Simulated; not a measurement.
## What a trial cell of GeI₄ relaxes into

Level of theory: DFT PBE, scalar-relativistic, plane waves, PAW. Cutoff 420 eV, Gaussian smearing, Γ-centred meshes. Cell and atoms relax first on a coarse mesh and then on a finer one. In between, the cell is made exact in the group found at 0.06 Å. In metals the finer mesh still leaves noise of several meV/atom or more. The steps can't lower the symmetry of their start. No spin polarisation.

The cell of GeI₄ is invented: random cell by space group and Wyckoff sites (P6/mmm, No. 191). Its size is a rough estimate.

```
CELL_PARAMETERS angstrom
7.19035 0.00000 0.00000
-3.59517 6.22702 0.00000
0.00000 0.00000 5.99926
ATOMIC_POSITIONS crystal
Ge 0.00000 0.00000 0.50000
I 0.33333 0.66667 0.00000
I 0.66667 0.33333 0.00000
I 0.33333 0.66667 0.50000
I 0.66667 0.33333 0.50000
```

The zero of energy is the elements' standard structures at the same level; no fitted shifts are applied.

**Question.** Where does the relaxation end?

**Answer.** The symmetry stays P6/mmm (No. 191). The volume per atom shrinks by 21.7 %, from 53.7 to 42.1 Å³. The shortest distance goes from 3.00 Å (I–I) to 3.20 Å (I–I). The ratio c/a of the conventional cell changes by a factor of 1.24. Conventional cell: a = 6.161 Å, c = 6.397 Å. Ge is surrounded by 6 I at 3.56 Å; I on its first site has 2 I at 3.20 Å and 3 I at 3.56 Å; I on its second site is surrounded by 2 I at 3.20 Å, 3 Ge at 3.56 Å and 3 I at 3.56 Å.

```
Ge I
1.0
     6.16092    0.00000    0.00000
    -3.08046    5.33551    0.00000
     0.00000    0.00000    6.39679
Ge I
1 4
Direct
  0.00000 0.00000 0.50000
  0.33333 0.66667 0.00000
  0.66667 0.33333 0.00000
  0.33333 0.66667 0.50000
  0.66667 0.33333 0.50000
```

**Question.** Give its energy and gap.

**Answer.** The formation energy is +0.50 eV/atom and the gap on the 6×6×6 mesh of the 5-atom cell is 0 eV (a metal).

It can't be a ground state, since the elements alone are lower.

The last run used Gaussian smearing of 0.10 eV. These runs have no spin–orbit coupling, which can matter for I. The cell is a metal run without spin; a magnetic state may lie lower. The reference form of I is held partly by dispersion forces, which this level lacks. A structure relaxed within its symmetry needn't be a true minimum. In all, the 4 runs took 3 min on 1 thread of Arm Neoverse V2, with other jobs on the host.
